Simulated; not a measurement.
Level of theory: DFT PBE, scalar-relativistic, plane waves, PAW. Settings: cutoff 420 eV, Γ-centred meshes spaced at most about 0.3 Å⁻¹, and about 0.25 Å⁻¹ or finer for metals (2π included), Gaussian smearing. No spin polarisation.

These are static total energies at zero pressure.

Compare these two cells of Al₂B₂As, each relaxed at this level.

1. Space group P-3m1 (No. 164), trigonal, a = 3.633 Å, c = 5.811 Å. Al has 4 B at 2.18–2.29 Å, 3 Al at 2.70 Å and 3 As at 2.94 Å; B is surrounded by 4 Al at 2.18–2.29 Å and 3 As at 2.56 Å; As is surrounded by 6 B at 2.56 Å and 6 Al at 2.94 Å.

2. Space group Cm (No. 8), monoclinic, a = 7.008 Å, b = 3.363 Å, c = 6.135 Å, β = 99.9°. Around Al on its first site lie 4 B at 2.17–2.30 Å, 1 As at 2.61 Å, 3 Al at 2.68–2.77 Å and 2 As at 3.10 Å; Al on its second site has 3 B at 2.20–2.21 Å, 1 B at 2.35 Å, 3 Al at 2.68–2.77 Å, 2 As at 3.05 Å, 2 Al at 3.36 Å and 1 As at 3.70 Å; around B on its first site lie 1 As at 2.05 Å and 4 Al at 2.17–2.21 Å; around B on its second site lie 2 As at 2.13 Å and 4 Al at 2.20–2.35 Å; As is surrounded by 3 B at 2.05–2.13 Å and 1 Al at 2.61 Å.

Question: Which would you expect to be lower, and how large is the difference?

Answer: Cell 2 is lower, by 141 meV/atom. Cell 1 has space group P-3m1 (No. 164), 13.3 Å³/atom and no gap on its mesh; cell 2 has space group Cm (No. 8), 14.2 Å³/atom and no gap. Counting As or B atoms around Al (for each partner element, those within 1.25 times its shortest distance or 1.15 times the sum of covalent radii, where it is the nearest in units of that sum or under 1.3; a plus sign parts groups by distance over the sum of covalent radii; a slash parts the counts of unlike sites), cell 1 has Al 7 and cell 2 has Al 5+2/6+1. The lower one is the more open, so pressure narrows the difference. Even the lower one lies +0.32 eV/atom against the reference forms of the elements (uncorrected), so neither is stable at this level. Origin: cell 1, invented; cell 2, invented, then shaken at random and relaxed again. Shaken at random and relaxed again, cell 1 falls into cell 2, 141 meV/atom lower, so it is a saddle point or a shallow minimum. The lowest form computed isn't among them: it has space group Cmmm (No. 65), 12.8 Å³/atom and lies 67 meV/atom below the best shown.

Cells without such a test can be saddle points. Some structure types and database cells were kept out of the candidates from the start, so a known form may be missing.
